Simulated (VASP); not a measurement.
## Si16N15O8 (a cell with a defect): single point with PBEsol

Crystal: Si16N15O8 (a cell with a defect).

```
Si N O
1.0
     0.00000   -5.51691   -4.86483
     8.92093    0.00000   -4.86483
     8.92093   -5.51691    0.00000
Si N O
16 15 8
Direct
  0.20070 0.52821 0.14837
  0.20070 0.52821 0.64837
  0.70070 0.02821 0.14837
  0.70070 0.02821 0.64837
  0.27821 0.95070 0.37271
  0.27821 0.95070 0.87271
  0.77821 0.45070 0.37271
  0.77821 0.45070 0.87271
  0.10163 0.12729 0.04930
  0.10163 0.12729 0.54930
  0.60163 0.62729 0.04930
  0.60163 0.62729 0.54930
  0.37729 0.35163 0.47179
  0.37729 0.35163 0.97179
  0.87729 0.85163 0.47179
  0.87729 0.85163 0.97179
  0.02078 0.36295 0.35516
  0.02078 0.36295 0.85516
  0.52078 0.86295 0.35516
  0.52078 0.86295 0.85516
  0.11295 0.77078 0.01112
  0.11295 0.77078 0.51112
  0.61295 0.27078 0.01112
  0.61295 0.27078 0.51112
  0.39484 0.48888 0.22922
  0.89484 0.98888 0.22922
  0.89484 0.98888 0.72922
  0.23888 0.14484 0.13705
  0.23888 0.14484 0.63705
  0.73888 0.64484 0.13705
  0.73888 0.64484 0.63705
  0.28483 0.49718 0.00282
  0.28483 0.49718 0.50282
  0.78483 0.99718 0.00282
  0.78483 0.99718 0.50282
  0.24718 0.03483 0.46517
  0.24718 0.03483 0.96517
  0.74718 0.53483 0.46517
  0.74718 0.53483 0.96517
```

The cell was built by a generator and needn't be a form met in nature.

```
Program             : VASP 6.6.1
Task                : single point
Functional          : PBEsol
Potentials or basis : VASP PAW PBE potentials, release 64 (Si, N, O)
Cutoff              : 520 eV
k mesh              : 1 × 1 × 1, shifted
Occupations         : fermi-dirac, width 0.01 eV
Spin                : no spin polarisation
```

```json
{
  "Largest force": "1.583 eV/Å",
  "Band gap on the k mesh": "2.34 eV, direct"
}
```

Forces on the atoms (eV/Å):
```
Si   0.919  0.024  0.034
Si  -0.425  0.775  0.001
Si  -0.889 -0.429 -0.127
Si   0.257 -0.111  0.069
Si   0.645 -0.187 -0.238
Si  -0.391 -0.027 -0.005
Si  -0.995  0.202  0.090
Si   0.972 -0.018 -0.290
Si  -0.600 -0.239  0.422
Si   0.357 -0.052  0.114
Si   0.348  0.043 -0.148
Si  -0.264  0.057 -0.486
Si  -1.082 -0.239  0.180
Si   0.879 -0.328  0.136
Si   0.710  0.724 -0.172
Si  -0.364  0.059 -0.035
N    0.024  0.040 -0.094
N   -0.053 -0.377 -0.772
N    0.295 -0.131  0.776
N   -0.009 -0.013  0.049
N   -0.044 -0.044  0.064
N   -0.292 -0.986 -0.110
N   -0.262  0.751  0.084
N    0.224  0.103 -0.045
N    0.021  0.074  0.128
N    0.152  0.010  0.024
N   -0.003  0.024 -0.020
N   -0.293  0.497 -0.517
N    0.090  0.029 -0.093
N    0.100 -0.118  0.078
N   -0.281  0.070  0.777
O   -1.525  0.355 -0.231
O    1.203 -0.508 -0.222
O    0.566  0.045  0.028
O   -0.499 -0.069  0.012
O   -0.577  0.049  0.022
O    0.548  0.038 -0.116
O    1.121 -0.108  0.577
O   -0.584  0.015  0.055
```

Levels at points of the mesh, in eV from the valence-band top:
```csv
k point,band 89,band 90,band 91,band 92,band 93,band 94,band 95,band 96,band 97,band 98
"(0.25, 0.25, 0.25)",-0.74,-0.69,-0.52,-0.44,0.00,2.35,2.48,4.46,5.52,5.97
```

Wall time 9.2 min on 1 thread of Intel(R) Xeon(R) Platinum 8375C CPU @ 2.90GHz (Ice Lake), on a shared host, peak memory 0.77 GiB.

Caveat: the cell carries a net charge on a neutralising background, which shifts energy and pressure; the cell is charged against a uniform background, so pressure and absolute levels hang on convention; the PAW data sets were made with another functional, which shifts forces and pressure a little. Expect the measured gap to be larger: semilocal functionals such as PBEsol lack the derivative discontinuity.
